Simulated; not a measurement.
A generator proposed this cell of Hf3TiN4.

```yaml
crystal:
  lattice:
    - [3.43183, 0.00000, 0.00000]
    - [0.00000, 3.43183, 0.00000]
    - [0.00000, 0.00000, 9.70669]
  atoms:
    - { symbol: Hf, position: [0.00000, 0.00000, 0.75000] }
    - { symbol: Hf, position: [0.50000, 0.50000, 0.00000] }
    - { symbol: Hf, position: [0.00000, 0.00000, 0.25000] }
    - { symbol: Ti, position: [0.50000, 0.50000, 0.50000] }
    - { symbol: N, position: [0.00000, 0.00000, 0.00000] }
    - { symbol: N, position: [0.50000, 0.50000, 0.25000] }
    - { symbol: N, position: [0.00000, 0.00000, 0.50000] }
    - { symbol: N, position: [0.50000, 0.50000, 0.75000] }
```

Computed with DFT PBE, scalar-relativistic, plane waves, PAW. Settings: cutoff 420 eV, Γ-centred mesh 6×6×2 on the computed 8-atom cell, Gaussian smearing of 0.10 eV; collinear spin from starting moments 0.0 0.0 0.0 1.0 0.0 0.0 0.0 0.0 μB.

Energies over the elements count from the elements' standard structures at the same level (N₂ as a molecule), with no fitted energy shifts.

**Question.** Estimate its pressure, forces and energy as it stands.

**Answer.** The pressure is -37.0 GPa (the mean over three directions, positive in compression), the largest force is 0.83 eV/Å, and the energy is −1.22 eV/atom against the elements. The shortest distance is 2.43 Å.

**Question.** Is it a good guess?

**Answer.** A rough one: relaxing gains about 0.43 eV/atom (the start's value is from the coarse mesh, so the gain is rough) in 10 ionic steps and ends at −1.65 eV/atom on the finer mesh. The symmetry stays P4/mmm (No. 123). The volume per atom shrinks by 20.8 %, from 14.3 to 11.3 Å³. The shortest distance goes from 2.43 Å (Hf–N and Ti–N) to 2.16 Å (Hf–N). Conventional cell: a = 3.176 Å, c = 8.978 Å. Hf on a site of symmetry 4mm is surrounded by 6 N at 2.16–2.33 Å, 4 Ti at 3.11 Å and 8 Hf at 3.18–3.24 Å; Ti has 6 N at 2.21–2.25 Å and 8 Hf at 3.11 Å; N on a site of symmetry 4/mmm has 6 Hf at 2.25–2.33 Å; 3 more sites not described.

The last run used a 12×12×4 mesh (in the run's order of axes) for its 8-atom cell and Gaussian smearing of 0.10 eV. These runs have no spin–orbit coupling, which can matter for Hf. The relaxation can't lower the symmetry of the start, and the grade says only how near the guess is to its own end. A structure relaxed within its symmetry needn't be a true minimum.

Wall-clock times with 8 atoms in the input, where recorded: PBE single point, 2 min; PBE cell relaxation (2 runs), 6.1 to 7 min each. They ran on one thread of AMD EPYC (Zen 3). Launch command: `dft run input.yaml --threads 1 --pin off --max-ram 2560MiB --backend cpu --events-out ev --progress --plain --runs-dir out`. This isn't a like-for-like benchmark. The hosts were shared, and the program was a development build.
